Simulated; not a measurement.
# RbLaS2 (R-3m): the equilibrium volume

Aim: the volume at which the pressure of RbLaS2 (R-3m) vanishes. The cell was built by placing the elements on the sites of a structure type; the runs don't test whether it is the stable form.

Program: an electronic-structure code. Level of theory: DFT PBEsol, scalar-relativistic, plane waves, PAW. These are calculated values, not measurements.

## (1) The starting structure

It takes space group R-3m (No. 166, trigonal). Conventional cell: a = 4.282 Å, b = 4.282 Å, c = 23.316 Å, α = 90.00°, β = 90.00°, γ = 120.00°. Rb (site symmetry -3m) is surrounded by 6 S at 3.40 Å. La (site symmetry -3m) is surrounded by 6 S at 2.92 Å. S (site symmetry 3m) has 3 La at 2.92 Å and 3 Rb at 3.40 Å as nearest neighbours.

Structure file:

```cif
data_structure
_symmetry_space_group_name_H-M 'R-3m:H'
_symmetry_Int_Tables_number 166
_cell_length_a 4.2816
_cell_length_b 4.2816
_cell_length_c 23.3156
_cell_angle_alpha 90.000
_cell_angle_beta 90.000
_cell_angle_gamma 120.000
_cell_volume 370.16
loop_
_atom_site_label
_atom_site_type_symbol
_atom_site_symmetry_multiplicity
_atom_site_Wyckoff_symbol
_atom_site_fract_x
_atom_site_fract_y
_atom_site_fract_z
_atom_site_occupancy
Rb1 Rb 3 b 0.33333 0.66667 0.16667 1
La1 La 3 a 0.00000 0.00000 0.00000 1
S1 S 6 c 0.00000 0.00000 0.26670 1
```

## (2) At the starting volume (PBEsol, 6×6×6 mesh)

The input, input.yaml:

```yaml
crystal:
  lattice:
    - [2.14078687, 1.23598387, 7.77187325]
    - [-2.14078687, 1.23598387, 7.77187325]
    - [0.0, -2.47196775, 7.77187325]
  atoms:
    - { symbol: Rb, position: [0.5, 0.5, 0.5] }
    - { symbol: La, position: [0.0, 0.0, 0.0] }
    - { symbol: S, position: [0.2667, 0.2667, 0.2667] }
    - { symbol: S, position: [0.7333, 0.7333, 0.7333] }
basis:
  ecutwfc: 420
kpoints:
  mp_grid: { grid: [6, 6, 6] }
hamiltonian:
  xc: pbesol
scf:
  occupations: { method: gaussian, width: 0.1 }
output:
  forces: true
  stress: true
  eigenvalues: true
```

Command:

```console
> dft run input.yaml --threads 8 --pin off --max-ram 14336MiB --backend cpu --events-out ev --progress --plain --runs-dir out
```

The log of the run, cut to the lines that bear on the results:

```text
Warning: RAYON_NUM_THREADS=8 ignored (pool sized by the plan → 8); use --threads N
[...]
Pseudopotentials: kind: paw
Pseudopotential: Rb, paw, valence charge 9, recommended cutoff 420 eV (normal), Rb.paw
Pseudopotential: La, paw, valence charge 11, recommended cutoff 420 eV (normal), La.paw
Pseudopotential: S, paw, valence charge 6, recommended cutoff 420 eV (normal), S.paw
Functional definition: PBEsol
[...]
Crystal: 4 atoms, lattice volume = 123.385 Å³
Basis set: ecut = 420 eV, 2419 PW (Γ), FFT grids on a1−a3, a2−a3, a3, exchange–correlation on 60×60×120 points (8 copies of the dense FFT grid, shifted against one another)
Bands: 20, of which v1, the nominal top of the filled ones, is band 16 counted from 1 (15 counted from 0)
Symmetry: 12 space group operations
Space group: R-3m (ITA 166), of the structure as read, at distance tolerance 5.0e-5 Å
k-points: 32 of 216
[...]
SCF iter   1: F=—  HF=-11155.656758 eV  |F-HF|=—  |Δ(HF+E_count)|=         —  Δρ=4.11e-3  dr2=4.24e-2  ethr=1.77e-3  ⟨swp⟩=6.4  Hψ=2962  notcnv=0
[...]
SCF iter   7: F=-11155.643475 eV  HF=-11155.643475 eV  |F-HF|=1.08e-8  |Δ(HF+E_count)|=   2.65e-7  Δρ=1.58e-6  dr2=5.26e-9  ethr=3.13e-10  ⟨swp⟩=6.0  Hψ=2901  notcnv=0
[...]
SCF converged after 7 iterations
Free energy (F): -11155.643475 eV
[...]
E sigma→0 (E₀):  -11155.643475 eV
Fermi energy:    6.333430 eV
[...]
--- Forces (eV/Å), atoms counted from 1 ---
  atom   1  Rb    -0.00000000    -0.00000000     0.00000000
  atom   2  La     0.00000000     0.00000000    -0.00000000
  atom   3  S     -0.00000000    -0.00000000     0.20900205
  atom   4  S      0.00000000     0.00000000    -0.20900205
[...]
--- Stress (GPa, compression-positive) ---
       -1.343265       0.000000      -0.000000
        0.000000      -1.343265       0.000000
       -0.000000       0.000000      -2.283494
  P = ⅓ Tr σ = -1.6567 GPa (-16.567 kbar)
--- Band table (eV; the first three rows and the last of 32) ---
  k-point 0: bands = ["-25.8423", "-20.3810", "-9.8610", "-9.4003", "-9.4003", "-5.4756", "-5.1659", "-4.3946", "-4.3946", "-3.9121", "2.9145", "3.7499", "3.7499", "4.8397", "5.0847", "5.0847", "8.6485", "8.6637", "8.8232", "8.8232"]
[...]
```

Wall time 1.2 s (8 threads of Arm Neoverse V2, shared host); peak memory 0.55 GiB.

Read off: volume 30.846 Å³/atom, pressure -1.66 GPa, gap on the mesh 2.50 eV.

## (3) Full relaxation

input.yaml: that of step 2 with these lines changed.

```diff
@@ -13,3 +13,3 @@
 kpoints:
-  mp_grid: { grid: [6, 6, 6] }
+  mp_grid: { grid: [9, 9, 9] }
 hamiltonian:
@@ -17,3 +17,3 @@
 scf:
-  occupations: { method: gaussian, width: 0.1 }
+  occupations: { method: gaussian, width: 0.02 }
 output:
@@ -22 +22,10 @@
   eigenvalues: true
+  write_density: true
+  write_potential: true
+  elf: true
+  volumetric_format: npy
+relax:
+  adjacent_minimum: "off"
+  f_tol: 0.005
+  max_steps: 80
+  cell: { stress_tol: 0.05 }
```

Command:

```console
> dft run input.yaml --threads 8 --pin off --max-ram 14336MiB --backend cpu --events-out ev --progress --plain --runs-dir out
```

The log of the run:

```text
Warning: RAYON_NUM_THREADS=8 ignored (pool sized by the plan → 8); use --threads N
basis.fft_grid_basis auto: the FFT boxes are laid along the combinations [[1, -1, 0], [0, 1, 0], [0, -1, 1]] of the cell's own vectors, 4.282, 8.156 and 4.282 Å long. The dense box has 30×60×30 points. Along the cell's own vectors, as sized, it would have 60×60×60, 4.00 times as many. Of the 12 symmetry operations that the crystal satisfies within crystal.symmetry.tolerance (time reversal apart; of a slab, those that keep its plane) the dense box along the cell's own vectors carries 12, and the one as laid loses 8 of those. basis.fft_grid_basis: typed keeps the cell's own vectors: state it where this run's energies or levels are differenced outside the engine with another run's, or held beside a run that keeps those vectors. Those combinations have planes normal to reciprocal vector 3, as the cell's own vectors have. Each planar average written beside output.write_density, output.write_potential has a row for each plane of the box: 30. The volumetric files lie along those combinations, not along the cell's own vectors: a cube or XSF file states them, and fields.json those of NumPy files.
Engine: dft, aarch64-unknown-linux-gnu
[... 5 set-up lines as earlier in the session ...]
  exchange = pbesol_x
  correlation = pbesol_c
Crystal: 4 atoms, lattice volume = 123.385 Å³
Basis set: ecut = 420 eV, 2419 PW (Γ), FFT grids on a1−a2, a2, −a2+a3, exchange–correlation on 60×120×60 points (8 copies of the dense FFT grid, shifted against one another)
Bands: 20, of which v1, the nominal top of the filled ones, is band 16 counted from 1 (15 counted from 0)
[... 2 set-up lines as earlier in the session ...]
k-points: 85 of 729
Non-local potential: Rb, projectors of the file, l = 0: 3, l = 1: 2, l = 2: 2
Non-local potential: La, projectors of the file, l = 0: 3, l = 1: 2, l = 2: 2, l = 3: 3
Non-local potential: S, projectors of the file, l = 0: 2, l = 1: 2, l = 2: 2
PAW form: soft (Blöchl's): semilocal exchange-correlation on the pseudo side does not see the compensation charge
PAW frozen core: Rb, regenerated for the run's functional, and the local potential with it (the file was generated under x = pbe(κ = 0.804, μ = 0.2195149727645171), c = pbe(β = 0.06672455060314922))
PAW frozen core: La, regenerated for the run's functional, and the local potential with it (the file was generated under x = pbe(κ = 0.804, μ = 0.2195149727645171), c = pbe(β = 0.06672455060314922))
PAW frozen core: S, regenerated for the run's functional, and the local potential with it (the file was generated under x = pbe(κ = 0.804, μ = 0.2195149727645171), c = pbe(β = 0.06672455060314922))
PAW one-centre angular grid: Rb, 110 points (default); XC on 64 Gauss nodes
PAW one-centre angular grid: La, 590 points (default); XC on 64 Gauss nodes
PAW one-centre angular grid: S, 110 points (default); XC on 64 Gauss nodes
Initial density: superposition of atomic densities (neutral atoms: chi_scale 0, normalization atom), corrected by the library's trained network
Initial wavefunctions: pseudopotential atomic-orbital guess
Functional: x = pbesol(κ = 0.804, μ = 0.12345679012345678), c = pbesol(β = 0.046)
SCF iter   1: F=—  HF=-11155.657283 eV  |F-HF|=—  |Δ(HF+E_count)|=         —  Δρ=4.11e-3  dr2=4.24e-2  ethr=1.77e-3  ⟨swp⟩=6.8  Hψ=8237  notcnv=0
preconditioner: auto → Resta (q_TF=auto, 2.179 Å⁻¹)  ε∞=3.8  [insulator: Δε(μ)=2.436 eV  Ē_g=10.511 eV  σ=0.020 eV  W_gap=1.00  n_scr=28 (ndim 8)  ℏωp=17.7 eV  f_vac=0.033  D(μ)=0.00/eV (n_scr^D=0)  ε∞_Penn≈3.8]
SCF iter   2: F=—  HF=-11155.644110 eV  |F-HF|=—  |Δ(HF+E_count)|=   1.32e-2  Δρ=1.23e-3  dr2=2.87e-3  ethr=1.33e-4  ⟨swp⟩=3.1  Hψ=3624  notcnv=0
SCF iter   3: F=—  HF=-11155.643747 eV  |F-HF|=—  |Δ(HF+E_count)|=   3.63e-4  Δρ=5.69e-4  dr2=5.05e-4  ethr=8.97e-6  ⟨swp⟩=2.9  Hψ=3408  notcnv=0  defer=1
SCF iter   4: F=—  HF=-11155.643800 eV  |F-HF|=—  |Δ(HF+E_count)|=   5.25e-5  Δρ=1.38e-4  dr2=3.36e-5  ethr=1.58e-6  ⟨swp⟩=2.9  Hψ=3022  notcnv=0
SCF iter   5: F=—  HF=-11155.643809 eV  |F-HF|=—  |Δ(HF+E_count)|=   8.73e-6  Δρ=3.03e-5  dr2=1.32e-6  ethr=1.05e-7  ⟨swp⟩=2.0  Hψ=2240  notcnv=0
SCF iter   6: F=—  HF=-11155.643812 eV  |F-HF|=—  |Δ(HF+E_count)|=   2.95e-6  Δρ=7.76e-6  dr2=1.30e-7  ethr=3.13e-10  ⟨swp⟩=12.2  Hψ=15227  notcnv=0
SCF iter   7: F=-11155.643812 eV  HF=-11155.643812 eV  |F-HF|=1.10e-8  |Δ(HF+E_count)|=   2.69e-7  Δρ=1.58e-6  dr2=5.31e-9  ethr=3.13e-10  ⟨swp⟩=10.2  Hψ=13524  notcnv=0
SCF 1 converged in 7 iterations: F = -11155.643812 eV  dr2 = 5.31e-9
relax step   1: F+E_penalty+E_count = -11155.64381196 eV  Δ(F+E_penalty+E_count) = +0.000e0 eV  max|allowed force component| = 2.088e-1 eV/Å  Δτ_max = 0.0000 Å  P = -1.658 GPa  Ω = 123.385 Å³  (7 SCF iters, dr2 threshold 1.00e-7 eV, accepted)
Crystal: 4 atoms, lattice volume = 118.136 Å³
Basis set: ecut = 420 eV, 2305 PW (Γ), FFT grids on a1−a2, a2, −a2+a3, exchange–correlation on 60×120×60 points (8 copies of the dense FFT grid, shifted against one another)
Initial density: handed on by an earlier stage of this run
Initial wavefunctions: those handed on with the density
iter 1 solved again at ethr=7.53e-5 eV; its pass at ethr=3.10e-3 eV (dr2=2.41e-2 eV) is discarded
SCF iter   1: F=—  HF=-11155.657702 eV  |F-HF|=—  |Δ(HF+E_count)|=         —  Δρ=2.28e-3  dr2=2.45e-2  ethr=7.53e-5  ⟨swp⟩=2.0  Hψ=14218  notcnv=0
preconditioner: auto → Resta (q_TF=auto, 2.195 Å⁻¹)  ε∞=3.9  [insulator: Δε(μ)=2.594 eV  Ē_g=10.684 eV  σ=0.020 eV  W_gap=1.00  n_scr=22 (ndim 8)  ℏωp=18.1 eV  f_vac=0.022  D(μ)=0.00/eV (n_scr^D=0)  ε∞_Penn≈3.9]
SCF iter   2: F=—  HF=-11155.652900 eV  |F-HF|=—  |Δ(HF+E_count)|=   4.80e-3  Δρ=1.13e-3  dr2=2.80e-3  ethr=7.53e-5  ⟨swp⟩=4.2  Hψ=3118  notcnv=0
SCF iter   3: F=—  HF=-11155.652561 eV  |F-HF|=—  |Δ(HF+E_count)|=   3.39e-4  Δρ=4.85e-4  dr2=4.48e-4  ethr=8.76e-6  ⟨swp⟩=2.2  Hψ=2650  notcnv=0
SCF iter   4: F=—  HF=-11155.652602 eV  |F-HF|=—  |Δ(HF+E_count)|=   4.11e-5  Δρ=1.01e-4  dr2=1.73e-5  ethr=1.40e-6  ⟨swp⟩=2.2  Hψ=2756  notcnv=0
SCF iter   5: F=—  HF=-11155.652612 eV  |F-HF|=—  |Δ(HF+E_count)|=   1.02e-5  Δρ=2.88e-5  dr2=1.17e-6  ethr=5.42e-8  ⟨swp⟩=2.1  Hψ=2722  notcnv=0
SCF iter   6: F=-11155.652615 eV  HF=-11155.652614 eV  |F-HF|=1.01e-7  |Δ(HF+E_count)|=   2.59e-6  Δρ=5.37e-6  dr2=5.22e-8  ethr=1.25e-9  ⟨swp⟩=12.7  Hψ=16140  notcnv=0
SCF 2 converged in 6 iterations: F = -11155.652615 eV  dr2 = 5.22e-8
relax step   2: F+E_penalty+E_count = -11155.65261458 eV  Δ(F+E_penalty+E_count) = -8.803e-3 eV  max|allowed force component| = 3.841e-1 eV/Å  Δτ_max = 0.0596 Å  P = +1.067 GPa  Ω = 118.136 Å³  energy of the carried Pulay correction = +7.019e-5 eV  (6 SCF iters, dr2 threshold 4.00e-7 eV, accepted)
Crystal: 4 atoms, lattice volume = 118.434 Å³
Basis set: ecut = 420 eV, 2317 PW (Γ), FFT grids on a1−a2, a2, −a2+a3, exchange–correlation on 60×120×60 points (8 copies of the dense FFT grid, shifted against one another)
iter 1 solved again at ethr=2.55e-5 eV; its pass at ethr=3.10e-3 eV (dr2=8.18e-3 eV) is discarded
SCF iter   1: F=—  HF=-11155.676679 eV  |F-HF|=—  |Δ(HF+E_count)|=         —  Δρ=1.43e-3  dr2=8.19e-3  ethr=2.55e-5  ⟨swp⟩=2.4  Hψ=13063  notcnv=0
preconditioner: auto → Resta (q_TF=auto, 2.194 Å⁻¹)  ε∞=3.8  [insulator: Δε(μ)=2.538 eV  Ē_g=10.719 eV  σ=0.020 eV  W_gap=1.00  n_scr=22 (ndim 8)  ℏωp=18.1 eV  f_vac=0.024  D(μ)=0.00/eV (n_scr^D=0)  ε∞_Penn≈3.8]
SCF iter   2: F=—  HF=-11155.674928 eV  |F-HF|=—  |Δ(HF+E_count)|=   1.75e-3  Δρ=7.02e-4  dr2=1.01e-3  ethr=2.55e-5  ⟨swp⟩=4.2  Hψ=3042  notcnv=0
SCF iter   3: F=—  HF=-11155.674705 eV  |F-HF|=—  |Δ(HF+E_count)|=   2.23e-4  Δρ=2.57e-4  dr2=1.40e-4  ethr=3.16e-6  ⟨swp⟩=2.1  Hψ=2189  notcnv=0
SCF iter   4: F=—  HF=-11155.674654 eV  |F-HF|=—  |Δ(HF+E_count)|=   5.12e-5  Δρ=5.15e-5  dr2=3.39e-6  ethr=4.38e-7  ⟨swp⟩=2.0  Hψ=2221  notcnv=0
SCF iter   5: F=-11155.674656 eV  HF=-11155.674655 eV  |F-HF|=2.52e-7  |Δ(HF+E_count)|=   1.30e-6  Δρ=1.30e-5  dr2=2.68e-7  ethr=1.25e-9  ⟨swp⟩=13.3  Hψ=16679  notcnv=0
SCF 3 converged in 5 iterations: F = -11155.674656 eV  dr2 = 2.68e-7
  Residual-converged pass: ⟨swp⟩=1.0  Hψ=2042  notcnv=0  max |occ|·‖R‖ = 7.1e-9 eV (tolerance 1.0e-8 eV)  dr2=2.68e-7  dr2_onsite=4.55e-9  max |Δocc| = 0.0e0
relax step   3: F+E_penalty+E_count = -11155.67465565 eV  Δ(F+E_penalty+E_count) = -2.204e-2 eV  max|allowed force component| = 2.566e-2 eV/Å  Δτ_max = 0.0606 Å  P = +0.131 GPa  Ω = 118.434 Å³  energy of the carried Pulay correction = +6.612e-5 eV  (5 SCF iters, dr2 threshold 4.00e-7 eV, accepted)
Crystal: 4 atoms, lattice volume = 118.952 Å³
iter 1 solved again at ethr=1.71e-7 eV; its pass at ethr=3.10e-3 eV (dr2=5.47e-5 eV) is discarded
SCF iter   1: F=—  HF=-11155.675073 eV  |F-HF|=—  |Δ(HF+E_count)|=         —  Δρ=2.09e-4  dr2=4.53e-5  ethr=1.71e-7  ⟨swp⟩=3.4  Hψ=14748  notcnv=0
preconditioner: auto → Resta (q_TF=auto, 2.192 Å⁻¹)  ε∞=3.9  [insulator: Δε(μ)=2.548 eV  Ē_g=10.656 eV  σ=0.020 eV  W_gap=1.00  n_scr=22 (ndim 8)  ℏωp=18.0 eV  f_vac=0.024  D(μ)=0.00/eV (n_scr^D=0)  ε∞_Penn≈3.9]
SCF iter   2: F=—  HF=-11155.675046 eV  |F-HF|=—  |Δ(HF+E_count)|=   2.69e-5  Δρ=9.95e-5  dr2=1.10e-5  ethr=1.42e-7  ⟨swp⟩=2.0  Hψ=2105  notcnv=0
SCF iter   3: F=—  HF=-11155.675046 eV  |F-HF|=—  |Δ(HF+E_count)|=   3.35e-7  Δρ=2.06e-5  dr2=6.09e-7  ethr=3.43e-8  ⟨swp⟩=2.1  Hψ=2431  notcnv=0
SCF iter   4: F=-11155.675047 eV  HF=-11155.675047 eV  |F-HF|=2.09e-8  |Δ(HF+E_count)|=   3.50e-7  Δρ=3.93e-6  dr2=2.40e-8  ethr=1.80e-10  ⟨swp⟩=8.9  Hψ=14519  notcnv=0
SCF 4 converged in 4 iterations: F = -11155.675047 eV  dr2 = 2.40e-8
relax step   4: F+E_penalty+E_count = -11155.67504663 eV  Δ(F+E_penalty+E_count) = -3.910e-4 eV  max|allowed force component| = 1.296e-3 eV/Å  Δτ_max = 0.0075 Å  P = -0.002 GPa  Ω = 118.952 Å³  energy of the carried Pulay correction = +5.908e-5 eV  (4 SCF iters, dr2 threshold 5.77e-8 eV, accepted)
Basis set: ecut = 420 eV, 2317 PW (Γ), FFT grids on a1−a2, a2, −a2+a3, exchange–correlation on 60×108×60 points (8 copies of the dense FFT grid, shifted against one another)
Initial wavefunctions: pseudopotential atomic-orbital guess (no wavefunctions were taken with the density)
iter 1 solved again at ethr=3.25e-7 eV; its pass at ethr=3.10e-3 eV (dr2=1.04e-4 eV) is discarded
SCF iter   1: F=—  HF=-11155.675005 eV  |F-HF|=—  |Δ(HF+E_count)|=         —  Δρ=1.10e-5  dr2=3.86e-8  ethr=3.25e-7  ⟨swp⟩=3.8  Hψ=13737  notcnv=0
eigensolver tolerance schedule: the retry pair's looser diagonalisation over-reported the residual by 2695.33 of it (diagonalisation noise at 0.39 of the residual, at the tolerance the schedule requests for it); recorded, not acted on — ethr = c·dr2/N_el stays at c = 1.0e-1
preconditioner: auto → Resta (q_TF=auto, 2.192 Å⁻¹)  ε∞=3.9  [insulator: Δε(μ)=2.548 eV  Ē_g=10.658 eV  σ=0.020 eV  W_gap=1.00  n_scr=22 (ndim 8)  ℏωp=18.0 eV  f_vac=0.023  D(μ)=0.00/eV (n_scr^D=0)  ε∞_Penn≈3.9]
SCF iter   2: F=—  HF=-11155.674990 eV  |F-HF|=—  |Δ(HF+E_count)|=   1.51e-5  Δρ=5.96e-6  dr2=1.34e-8  ethr=1.21e-10  ⟨swp⟩=3.4  Hψ=4158  notcnv=0
SCF iter   3: F=—  HF=-11155.674990 eV  |F-HF|=—  |Δ(HF+E_count)|=   3.40e-8  Δρ=1.21e-6  dr2=2.50e-9  ethr=4.17e-11  ⟨swp⟩=2.0  Hψ=2975  notcnv=0
SCF iter   4: F=—  HF=-11155.674990 eV  |F-HF|=—  |Δ(HF+E_count)|=   1.59e-9  Δρ=5.93e-7  dr2=3.46e-10  ethr=7.82e-12  ⟨swp⟩=2.0  Hψ=2210  notcnv=0
SCF iter   5: F=—  HF=-11155.674990 eV  |F-HF|=—  |Δ(HF+E_count)|=  4.24e-10  Δρ=1.78e-7  dr2=6.33e-11  ethr=1.08e-12  ⟨swp⟩=2.0  Hψ=2975  notcnv=0
SCF iter   6: F=-11155.674990 eV  HF=-11155.674990 eV  |F-HF|=3.64e-12  |Δ(HF+E_count)|=  2.36e-11  Δρ=9.44e-8  dr2=8.20e-12  ethr=1.00e-12  ⟨swp⟩=6.2  Hψ=8553  notcnv=0
SCF 5 converged in 6 iterations: F = -11155.674990 eV  dr2 = 8.20e-12
relax step   5: F+E_penalty+E_count = -11155.67498960 eV  Δ(F+E_penalty+E_count) = +5.703e-5 eV  max|allowed force component| = 1.292e-3 eV/Å  Δτ_max = 0.0000 Å  P = -0.002 GPa  Ω = 118.952 Å³  stress off target by 6.57e-3 GPa  SCF on the basis re-selected at this cell (its energy is not comparable with the rows above)  (6 SCF iters)
basis re-selected at this cell: Δ(F+E_penalty+E_count) = +5.703e-5 eV, ΔP = +0.000 GPa vs the last step (what re-selecting the basis moved, of the pressure what is left beyond the Pulay correction that the steps carried, after the strain that the cell walked since its last selection, with what the two solves' SCF thresholds leave and, on support functions, any second-order correction that the steps lacked; it is no measure of the basis error at this ecutwfc). The dense FFT grid was sized anew with the basis: this SCF ran on 30×54×30 points, the steps before it on 30×60×30, so part of this shift can come from that change (see relax.cell in the input reference). This SCF's stress stands 6.57e-3 GPa from its target on what of the cell is left free (relax.cell.stress_tol is 5.00e-2 GPa) and its largest allowed force component is 1.29e-3 eV/Å (relax.f_tol is 5.00e-3 eV/Å): within both
SCF converged after 6 iterations
Free energy (F): -11155.674990 eV
Harris-Foulkes:  -11155.674990 eV  (|F-HF|=3.64e-12)
Internal energy: -11155.674990 eV  (E = F + TS)
E sigma→0 (E₀):  -11155.674990 eV
Fermi energy:    6.678688 eV
--- Per-component energies (eV) ---
  E_band       = -135.919763
  E_kinetic    = 599.408756
  E_local      = -1201.577818  (includes V_loc(G=0)·N_el)
  E_nonlocal   = 330.007593
  E_hartree    = 355.320058
  E_xc         = -461.254611
  E_vxc        = -460.051402  (∫ρ·V_xc dr)
  E_paw        = -9067.309196  (= ΣΔE_a)
  E_vpaw       = -114.347000  (= ΣTr[D̂ρ^β])
  E_aug_tail   = 0.000002  (compensation charges beyond the density's cutoff)
  E_ewald      = -1710.686851
  E_core_change = 0.417079  (= ΣΔE_core)
  E_smearing   = -0.000000  (= −TS)
  E_closure    = 0.000000  (closes the sum)
  Σ components = -11155.674990   (vs F -11155.674990, Δ=0.00e0)
--- Forces (eV/Å), atoms counted from 1 ---
  atom   1  Rb    -0.00000000     0.00000000     0.00000000
  atom   2  La    -0.00000000    -0.00000000    -0.00000000
  atom   3  S      0.00000000     0.00000000    -0.00129152
  atom   4  S      0.00000000    -0.00000000     0.00129152
  max |Σ_I F_I| component: 1.09e-30 eV/Å
--- Stress (GPa, compression-positive) ---
       -0.006570       0.000000      -0.000000
        0.000000      -0.006570      -0.000000
       -0.000000      -0.000000       0.006227
  P = ⅓ Tr σ = -0.0023 GPa (-0.023 kbar)
--- Band table (eV; the first three rows and the last of 85) ---
  k-point 0: bands = ["-25.3663", "-19.9216", "-9.4600", "-8.9482", "-8.9482", "-5.2050", "-4.8117", "-3.9376", "-3.9376", "-3.4529", "3.1849", "3.9357", "3.9357", "5.2113", "5.4049", "5.4049", "9.1438", "9.1498", "9.1498", "9.2119"]
  k-point 1: bands = ["-25.3621", "-19.9184", "-9.4309", "-9.0465", "-8.9618", "-5.1134", "-4.8158", "-3.9569", "-3.9487", "-3.5221", "3.3283", "3.9489", "3.9964", "5.0551", "5.2429", "5.3274", "8.8439", "9.1867", "9.3119", "9.3761"]
  k-point 2: bands = ["-25.3514", "-19.9102", "-9.3668", "-9.2604", "-8.9958", "-4.9658", "-4.8175", "-3.9767", "-3.9739", "-3.6620", "3.5937", "3.9967", "4.1320", "4.4760", "5.1767", "5.2879", "8.6284", "9.2062", "9.2551", "9.3852"]
  k-point 84: bands = ["-25.3621", "-19.9185", "-9.4248", "-9.0473", "-8.9618", "-5.3542", "-4.4546", "-3.9487", "-3.9158", "-3.6957", "3.6746", "3.7843", "4.0340", "4.8392", "5.1056", "5.2531", "8.7010", "9.2212", "9.2896", "9.3785"]
--- Relaxed structure (4 steps of the walk, 4 accepted, 1 SCFs on fresh bases) ---
  F+E_penalty+E_count = -11155.67498960 eV   max|allowed force component| = 1.292e-3 eV/Å   (the final SCF, on the basis selected at the relaxed cell)
  cell:  # Å, volume = 118.9518 Å³
    - [2.1339902679425964, 1.232059854027668, 7.540418419947535]
    - [-2.1339902679425964, 1.232059854027668, 7.540418419947535]
    - [6.194807608550261e-33, -2.4641197129064305, 7.540418419154895]
  atoms:
    - { symbol: Rb, position: [0.5, 0.5, 0.49999999999999994] }
    - { symbol: La, position: [6.807394117872589e-30, 6.807741321323354e-30, -1.361573017904108e-29] }
    - { symbol: S, position: [0.26697677058077834, 0.26697677058077834, 0.2669767705807784] }
    - { symbol: S, position: [0.7330232294192215, 0.7330232294192215, 0.7330232294192216] }
```

It took 15 s on 8 threads of Arm Neoverse V2, shared host; peak memory 0.68 GiB.

The steps of the relaxation:

```
step  energy from step 1 (meV/atom)  largest force component (eV/Å)  pressure (GPa)  volume (Å³/atom)
   1                            0.0                           0.209           -1.66            30.846
   2                           -2.2                           0.384            1.07            29.534
   3                           -7.7                           0.026            0.13            29.609
   4                           -7.8                           0.001            0.00            29.738
   5                           -7.8                           0.001            0.00            29.738
```

Step 1 is the start. Step 5 repeats the geometry before it on a plane-wave basis chosen anew for the final cell, which leaves the energy as it was.

Read off: volume 29.738 Å³/atom, pressure 0.00 GPa, gap on the mesh 2.55 eV.

## (4) The cell, before and after

How the cell compares, before and after:

| cell as typed | before | after | change |
| --- | --- | --- | --- |
| a (Å) | 8.156 | 7.933 | -2.7 % |
| b (Å) | 8.156 | 7.933 | -2.7 % |
| c (Å) | 8.156 | 7.933 | -2.7 % |
| α (°) | 30.44 | 31.21 | +0.77° |
| β (°) | 30.44 | 31.21 | +0.77° |
| γ (°) | 30.44 | 31.21 | +0.77° |
| volume (Å³/atom) | 30.846 | 29.738 | -3.6 % |
| shortest distance (Å) | 2.920 | 2.885 | -1.2 % |
| space group | R-3m | R-3m | same |

(Continued in part 2 of 2.)
